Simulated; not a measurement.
As as a puckered monolayer at its r2SCAN geometry, run at 4 levels of theory. These are computed values for a spin-unpolarised cell that may be hypothetical; none is a measurement.

The LDA input:
```yaml
crystal:
  lattice:
    - [4.8073432907, 0.0, 0.0]
    - [0.0, 3.63389884, 0.0]
    - [0.0, 0.0, 28.2703730404]
  atoms:
    - { symbol: As, position: [0.0760355692, 0.0, 0.3777315134] }
    - { symbol: As, position: [0.4239644308, 0.5, 0.3777315134] }
    - { symbol: As, position: [0.5760355692, 0.5, 0.2943501734] }
    - { symbol: As, position: [0.9239644308, 0.0, 0.2943501734] }
  periodic: [true, true, false]
kpoints:
  mp_grid: { grid: [6, 8, 1] }
  band_path:
    path: [[0.0, 0.0, 0.0], [0.5, 0.0, 0.0], [0.5, 0.5, 0.0], [0.0, 0.5, 0.0]]
    npoints: 1
hamiltonian:
  xc: lda
scf:
  occupations: { method: fixed }
  n_extra_bands: 5
output:
  forces: true
  stress: true
  eigenvalues: true
  write_density: true
  write_potential: true
  elf: true
  volumetric_format: npy
```

Main results, then, where recorded, the levels near the gap in eV from the Fermi energy (columns number the bands from 0), one row a point of the path (Γ, X, S, Y):
```
Crystal: 4 atoms, lattice volume = 493.866 Å³
Symmetry: 8 space group operations
Space group: Pmna (ITA 53)
```
```
Basis set: ecut = 420 eV, 9579 PW (Γ)
k-points: 20 of 48
SCF 1 converged in 6 iterations: F = -19093.967564 eV  dr2 = 1.56e-8
Free energy (F): -19093.967564 eV
Fermi energy:    -4.957646 eV
--- Forces (eV/Å), atoms counted from 1 ---
  atom   1  As    -0.06000      0.00000    -0.10950
  atom   2  As      0.06000      0.00000    -0.10950
  atom   3  As    -0.06000      0.00000      0.10950
  atom   4  As      0.06000      0.00000      0.10950
--- 2D stress c σ (N/m, compression-positive) ---
       -1.413155       0.000000       0.000000
        0.000000      -1.454859       0.000000
        0.000000       0.000000       0.000000
  P = ½ c Tr σ = -1.4340 N/m
```
```tsv
band_27	band_28	band_29	band_30	band_31	band_32
-1.466	-1.074	0.000	0.860	2.042	2.499
-1.741	-0.776	-0.776	1.528	1.528	3.087
-3.931	-1.202	-1.202	2.554	2.554	4.151
-2.315	-1.742	-1.742	1.176	1.176	1.963
```

The LDA gap is direct at Γ: 0.86 eV.

r2SCAN. Against the first input these blocks differ (the band path and keys that only write files left aside):
```yaml
hamiltonian:
  xc: r2scan
```

```
Basis set: ecut = 500 eV, 12519 PW (Γ)
k-points: 20 of 48
SCF 1 converged in 6 iterations: F = -19458.129011 eV  dr2 = 6.69e-8
Free energy (F): -19458.129011 eV
Fermi energy:    -4.953726 eV
--- Forces (eV/Å), atoms counted from 1 ---
  atom   1  As    -0.00080      0.00000    -0.00041
  atom   2  As      0.00080      0.00000    -0.00041
  atom   3  As    -0.00080      0.00000      0.00041
  atom   4  As      0.00080      0.00000      0.00041
--- 2D stress c σ (N/m, compression-positive) ---
        0.056523       0.000000       0.000000
        0.000000      -0.097432       0.000000
        0.000000       0.000000       0.000000
  P = ½ c Tr σ = -0.0205 N/m
```
```tsv
band_27	band_28	band_29	band_30	band_31	band_32
-1.455	-1.140	0.000	1.138	2.441	2.847
-1.848	-0.739	-0.739	1.914	1.914	3.500
-4.072	-1.257	-1.257	2.901	2.901	4.491
-2.426	-1.771	-1.771	1.568	1.568	2.330
```

The r2SCAN gap is direct at Γ: 1.14 eV. The mean stress is close to zero (-0.02 N/m).

r2SCANh. Against the first input these blocks differ (the band path and keys that only write files left aside):
```yaml
kpoints:
  mp_grid: { grid: [4, 6, 1] }
hamiltonian:
  xc: r2scanh
```

```
Basis set: ecut = 500 eV, 12519 PW (Γ)
k-points: 12 of 24
SCF 1 stopped early in 4 iterations: F = -19458.125296 eV  dr2 = 7.10e-5
Exchange kernel: α = 0.1000, full range, Wigner–Seitz truncation, v(0) = 17592.9399 eV·Å³, q-mesh 4×6×1
SCF 2 stopped early in 6 iterations: F = -19456.713418 eV  dr2 = 2.91e-7
hybrid outer 1: dexx = +1.022e-3 eV, tail = 3.37e-6 eV
SCF 3 converged in 5 iterations: F = -19456.713438 eV  dr2 = 2.02e-11
hybrid outer 2: dexx = +1.716e-8 eV, tail = 5.13e-10 eV, Δε = 7.88e-4 eV, ΔF = 1.81e-4 eV/Å
Free energy (F): -19456.713438 eV
Fermi energy:    -5.212077 eV
--- Forces (eV/Å), atoms counted from 1 ---
  atom   1  As      0.05214      0.00000    -0.09193
  atom   2  As    -0.05214      0.00000    -0.09193
  atom   3  As      0.05214      0.00000      0.09193
  atom   4  As    -0.05214      0.00000      0.09193
--- 2D stress c σ (N/m, compression-positive) ---
       -0.359469       0.000000       0.000000
        0.000000      -0.299441       0.000000
        0.000000       0.000000       0.000000
  P = ½ c Tr σ = -0.3295 N/m
```
```tsv
band_27	band_28	band_29	band_30	band_31	band_32
-1.523	-1.156	0.000	1.597	2.914	3.368
-1.893	-0.735	-0.735	2.363	2.363	4.010
-4.212	-1.319	-1.319	3.410	3.410	5.074
-2.518	-1.849	-1.849	2.036	2.036	2.801
```

The r2SCANh gap is direct at Γ: 1.60 eV. The mean stress, -0.3 N/m, is small, and the program warns that its thresholds are loose for a hybrid's stress.

Q: Another run on the same cell gave
```
Basis set: ecut = 420 eV, 9579 PW (Γ)
k-points: 12 of 24
SCF 1 stopped early in 4 iterations: F = -19424.364685 eV  dr2 = 9.22e-6
SCF 2 stopped early in 7 iterations: F = -19428.846283 eV  dr2 = 1.54e-6
hybrid outer 1: dexx = +1.902e-2 eV, tail = 2.25e-4 eV
SCF 3 converged in 7 iterations: F = -19428.847208 eV  dr2 = 4.87e-10
hybrid outer 2: dexx = +2.450e-6 eV, tail = 8.46e-8 eV, Δε = 2.80e-3 eV, ΔF = 4.10e-3 eV/Å
SCF 4 converged in 2 iterations: F = -19428.847209 eV  dr2 = 1.01e-10
hybrid outer 3: dexx = +3.579e-10 eV, tail = 3.79e-10 eV, Δε = 5.92e-5 eV, ΔF = 1.35e-4 eV/Å
Free energy (F): -19428.847209 eV
Fermi energy:    -5.134075 eV
--- Forces (eV/Å), atoms counted from 1 ---
  atom   1  As    -0.01890      0.00000    -0.08083
  atom   2  As      0.01890      0.00000    -0.08083
  atom   3  As    -0.01890      0.00000      0.08083
  atom   4  As      0.01890      0.00000      0.08083
--- 2D stress c σ (N/m, compression-positive) ---
       -0.318773       0.000000       0.000000
        0.000000      -0.163931       0.000000
        0.000000       0.000000       0.000000
  P = ½ c Tr σ = -0.2414 N/m
```
```tsv
band_27	band_28	band_29	band_30	band_31	band_32
-1.557	-1.147	0.000	1.516	2.764	3.335
-1.890	-0.732	-0.732	2.247	2.247	3.880
-4.260	-1.333	-1.333	3.335	3.335	5.073
-2.546	-1.884	-1.884	1.911	1.911	2.658
```
Which level of theory and mesh gave it?

A: It is HSE06, judged by the exchange loop and the size of the gap (a near hybrid could fit too), on 4×6×1; the blocks that differ from the first input, but for the band path:
```yaml
kpoints:
  mp_grid: { grid: [4, 6, 1] }
hamiltonian:
  xc: hse06
```
HSE06 gives a direct gap of 1.52 eV at Γ. The mean stress, -0.2 N/m, is small, and the program warns that its thresholds are loose for a hybrid's stress.

The hybrids run on coarser meshes, which limits their stresses and small splittings of levels.

Totals of different functionals can't be compared.

Spin-orbit coupling is left out.

The meshes of the hybrids are coarse, so their gaps aren't converged to the digits shown.

For some runs the program warns that the potential is rough where the density is thin, which bears on empty states near the vacuum.

Timing: 7 timed runs behind this (inputs of 4 atoms) needed 9.5 to 53 s of wall time each (median 27 s), on 2 threads of AMD EPYC 7R13 (Zen 3), plus one NVIDIA H100 GPU for 4 of the runs. For example: LDA single point, 9.5 s on 2 threads; r2SCAN single point, 21 s on 2 threads; r2SCAN relaxation, 27 s on one NVIDIA H100 GPU, with 2 threads; HSE06 single point, 43 s on one NVIDIA H100 GPU, with 2 threads; r2SCANh single point, 53 s on one NVIDIA H100 GPU, with 2 threads. The times give a sense of scale, and aren't a controlled comparison. The hosts were shared, so the times are rough. The program was a development build.
